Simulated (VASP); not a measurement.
Wanted: the native input for a VASP 6.6.1 run.

```
Task                   : single point
Functional             : r2SCAN
Potentials or basis    : VASP PAW PBE potentials, release 64 (Sn_d, Se, Pb_d)
Cutoff                 : 520 eV
k mesh                 : 6 × 6 × 4
Occupations            : fermi-dirac, width 0.02 eV
Spin                   : no spin polarisation
Dipole correction      : no
Further INCAR settings : ALGO = Normal; EDIFF = 1e-06; NBANDS = 28
```

SnPbSe2:

```xyz
4
Lattice="4.3083 0.0000 0.0000 0.0000 4.3083 0.0000 0.0000 0.0000 6.1147" Properties=species:S:1:pos:R:3 pbc="T T T"
Sn    0.0000    0.0000    0.0000
Se    0.0000    0.0000    3.0574
Se    2.1542    2.1542    0.0000
Pb    2.1542    2.1542    3.0574
```

The cell was built by a generator and needn't be a form met in nature.

The input as run:

POSCAR

```
SnPbSe2
1.0
    4.3083058963      0.0000000000      0.0000000000
    0.0000000000      4.3083058963      0.0000000000
    0.0000000000      0.0000000000      6.1147028124
Sn Se Pb
1 2 1
Direct
    0.0000000000      0.0000000000      0.0000000000
    0.0000000000      0.0000000000      0.5000000000
    0.5000000000      0.5000000000      0.0000000000
    0.5000000000      0.5000000000      0.5000000000
```

INCAR.step1

```
SYSTEM = SnPbSe2
PREC = Accurate
ENCUT = 520
ISMEAR = -1
SIGMA = 0.02
LREAL = .False.
LASPH = .True.
NELM = 80
NBANDS = 28
GGA = PE
ALGO = Normal
EDIFF = 1E-4
LWAVE = .True.
LCHARG = .False.
```

INCAR.step2

```
SYSTEM = SnPbSe2
PREC = Accurate
ENCUT = 520
EDIFF = 1E-6
ISMEAR = -1
SIGMA = 0.02
LREAL = .False.
LASPH = .True.
NELM = 80
ALGO = Normal
ISIF = 2
LWAVE = .False.
LCHARG = .False.
METAGGA = R2SCAN
LMIXTAU = .True.
NBANDS = 28
ISTART = 1
```

KPOINTS

```
Automatic mesh
0
Gamma
  6 6 4
  0 0 0
```

Potentials or basis: VASP PAW PBE potentials, release 64 (Sn_d, Se, Pb_d).

Launch:

```sh
$ cat potpaw_PBE.64/Sn_d/POTCAR potpaw_PBE.64/Se/POTCAR potpaw_PBE.64/Pb_d/POTCAR > POTCAR
$ cp INCAR.step1 INCAR
$ mpirun -np 1 vasp_std > vasp.out
$ cp INCAR.step2 INCAR
$ mpirun -np 1 vasp_std > vasp.out
```

Results of the run:

```json
{
  "Pressure": "0.0 GPa",
  "Band gap on the k mesh": "0.06 eV, direct"
}
```

Caveat: the PAW data sets were made with another functional, which shifts forces and pressure a little; spin-orbit coupling is left out, which as a rule narrows the gap of such compounds by several tenths of an eV.

Run time: 2.4 min on 1 thread of Intel(R) Xeon(R) Platinum 8488C (Sapphire Rapids), with other jobs on the host, peak memory 0.29 GiB.
